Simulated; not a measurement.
This log comes from an electronic-structure code, run on an ordered 8-atom cell of YAl3N4 on the wurtzite lattice (Pm). Cell and atoms come from a relaxation with r2SCAN.

The cell:
```xyz
8
Lattice="5.1604 0.0000 0.0435 0.0000 3.2603 0.0000 0.0463 0.0000 5.7718" Properties=species:S:1:pos:R:3 pbc="T T T"
Al    0.0380    0.0000    3.9102
Al   -0.0099    1.6301    0.8845
Al    2.6728    1.6301    4.8456
Y     2.6685    0.0000    1.9711
N     3.3160    0.0000    4.0921
N     3.3103    1.6301    0.7653
N     0.7294    1.6301    4.7927
N     0.3609    0.0000    1.9342
```

The log, with set-up remarks and timings taken out:
```
scf.n_extra_bands = 6 over 20 filled bands (N_el = 40.0): the run solves 26 bands
Pseudopotential: Al, paw, valence charge 3, recommended cutoff 420 eV (normal)
Pseudopotential: Y, paw, valence charge 11, recommended cutoff 420 eV (normal)
Pseudopotential: N, paw, valence charge 5, recommended cutoff 420 eV (normal)
Functional definition: PBE
Crystal: 8 atoms, lattice volume = 97.099 Å³
Basis set: ecut = 420 eV, 1889 PW (Γ)
Symmetry: 2 space group operations
Space group: Pm (ITA 6)
k-points: 70 of 192 (time reversal used)
preconditioner: auto → Resta (q_TF=auto, 2.353 Å⁻¹)  ε∞=4.3  [insulator: Δε(μ)=2.291 eV  σ=0.020 eV  ℏωp=23.2 eV]
SCF converged after 7 iterations
Free energy (F): -7007.187482 eV
Fermi energy:    9.565139 eV
--- Forces (eV/Å), atoms counted from 1 ---
  atom   1  Al      0.08287      0.00000    -0.00831
  atom   2  Al      0.15444      0.00000      0.00354
  atom   3  Al    -0.06600      0.00000    -0.10178
  atom   4  Y     -0.07082      0.00000      0.03799
  atom   5  N     -0.04823      0.00000    -0.07795
  atom   6  N     -0.08648      0.00000      0.12403
  atom   7  N     -0.01964      0.00000    -0.00035
  atom   8  N       0.05374      0.00000      0.02278
--- Stress (GPa, compression-positive) ---
        3.225405       0.000000       0.130946
        0.000000       3.331813       0.000000
        0.130915       0.000000       3.245651
  P = ⅓ Tr σ = 3.2676 GPa (32.676 kbar)
--- Band table (eV; the first three rows and the last of 70) ---
  k-point 0: bands = […, 6.7981, 7.1861, 7.1978, 7.3232, 7.3510, 7.6582, 10.7080, 11.9527, 12.2575, 14.2213, …]
  k-point 1: bands = […, 6.7438, 6.8161, 7.2047, 7.3814, 7.4562, 7.7661, 11.4033, 12.2415, 12.5787, 14.2514, …]
  k-point 2: bands = […, 6.7384, 6.7743, 7.1042, 7.4616, 7.6258, 7.8642, 12.1204, 12.3961, 13.5592, 13.6845, …]
  k-point 69: bands = […, 6.0758, 6.2771, 6.2948, 6.8878, 6.9719, 8.4199, 12.2084, 12.3585, 12.4796, 12.6784, …]
```

Q: What input produced it? Give the YAML, leaving the band path aside.

A:
```yaml
crystal:
  # lattice and atoms as above
kpoints:
  mp_grid: { grid: [6, 8, 4] }
hamiltonian:
  xc: pbe
scf:
  occupations: { method: fermi_dirac, width: 0.02 }
  n_extra_bands: 6
output:
  forces: true
  stress: true
  eigenvalues: true
```
A single point prints forces and stress when the output block asks for them. Keys that only write grids to files are left aside. This is the file that was run; thresholds and some counts can't be read off the log exactly.

Run as `dft run input.yaml --threads 4 --pin off --max-ram 6451MiB --backend cpu --events-out ev --progress --plain --runs-dir out`. It took 9.2 s on 4 threads of Arm Neoverse V1 (shared host), load about 0.3 per core; peak host memory 0.5 GiB.

The cell comes from a prototype generator: it can be a known phase or a hypothetical one. Spin polarisation is off.
